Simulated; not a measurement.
# GaPS4: the cost of one run

Program: an electronic-structure code. Level of theory: DFT PBE, scalar-relativistic, plane waves, PAW. These are calculated values, not measurements.

### Step 1. The system as given

The structure is hexagonal, space group P6_422 (No. 181). Conventional cell: a = 6.117 Å, b = 6.117 Å, c = 13.751 Å, α = 90.00°, β = 90.00°, γ = 120.00°. Ga (site symmetry 222) is surrounded by 4 S at 1.97 Å. P (site symmetry 222) has 4 S at 1.86 Å as nearest neighbours. S (site symmetry 1) has 1 P at 1.86 Å and 1 Ga at 1.97 Å as nearest neighbours.

Coordinates:

```cif
data_structure
_symmetry_space_group_name_H-M 'P 1'
_symmetry_Int_Tables_number 1
_cell_length_a 6.1172
_cell_length_b 6.1172
_cell_length_c 13.7506
_cell_angle_alpha 90.000
_cell_angle_beta 90.000
_cell_angle_gamma 120.000
_cell_volume 445.62
loop_
_atom_site_label
_atom_site_type_symbol
_atom_site_fract_x
_atom_site_fract_y
_atom_site_fract_z
_atom_site_occupancy
Ga1 Ga 0.00000 0.50000 0.33333 1
Ga2 Ga 0.50000 0.00000 0.00000 1
Ga3 Ga 0.50000 0.50000 0.66667 1
P1 P 0.50000 0.50000 0.16667 1
P2 P 0.00000 0.50000 0.83333 1
P3 P 0.50000 0.00000 0.50000 1
S1 S 0.74284 0.50000 0.24761 1
S2 S 0.75716 0.50000 0.75239 1
S3 S 0.25716 0.50000 0.24761 1
S4 S 0.24284 0.50000 0.75239 1
S5 S 0.74284 0.24284 0.41905 1
S6 S 0.25716 0.75716 0.41905 1
S7 S 0.50000 0.25716 0.08572 1
S8 S 0.50000 0.24284 0.58095 1
S9 S 0.50000 0.74284 0.08572 1
S10 S 0.50000 0.75716 0.58095 1
S11 S 0.24284 0.74284 0.91428 1
S12 S 0.75716 0.25716 0.91428 1
```

The cell is invented: 4-connected net, bridging atoms on its edges (P6_422, No. 181). The dimensions are guesses.

### Step 2. Probe: one point on a coarse mesh

input.yaml reads:

```yaml
crystal:
  lattice:
    - [6.11722798, 0.0, 0.0]
    - [-3.05861399, 5.29767483, 0.0]
    - [0.0, 0.0, 13.75060683]
  atoms:
    - { symbol: Ga, position: [0.0, 0.5, 0.33333333] }
    - { symbol: Ga, position: [0.5, 0.0, 0.0] }
    - { symbol: Ga, position: [0.5, 0.5, 0.66666667] }
    - { symbol: P, position: [0.5, 0.5, 0.16666667] }
    - { symbol: P, position: [0.0, 0.5, 0.83333333] }
    - { symbol: P, position: [0.5, 0.0, 0.5] }
    - { symbol: S, position: [0.74284023, 0.5, 0.24761341] }
    - { symbol: S, position: [0.75715977, 0.5, 0.75238659] }
    - { symbol: S, position: [0.25715977, 0.5, 0.24761341] }
    - { symbol: S, position: [0.24284023, 0.5, 0.75238659] }
    - { symbol: S, position: [0.74284023, 0.24284023, 0.41905326] }
    - { symbol: S, position: [0.25715977, 0.75715977, 0.41905326] }
    - { symbol: S, position: [0.5, 0.25715977, 0.08571992] }
    - { symbol: S, position: [0.5, 0.24284023, 0.58094674] }
    - { symbol: S, position: [0.5, 0.74284023, 0.08571992] }
    - { symbol: S, position: [0.5, 0.75715977, 0.58094674] }
    - { symbol: S, position: [0.24284023, 0.74284023, 0.91428008] }
    - { symbol: S, position: [0.75715977, 0.25715977, 0.91428008] }
basis:
  ecutwfc: 420
kpoints:
  mp_grid: { grid: [3, 3, 2] }
hamiltonian:
  xc: pbe
scf:
  occupations: { method: gaussian, width: 0.1 }
  lower_state_search: "off"
output:
  forces: true
  stress: true
  eigenvalues: true
```

On the command line:

```console
$ dft run input.yaml --threads 1 --pin off --max-ram 2560MiB --backend cpu --events-out ev --progress --plain --runs-dir out
```

**Question.** How long does this run take on 1 thread of Arm Neoverse V1, shared host, and how much memory does it need?

About 24 s, with a peak of 0.67 GiB.
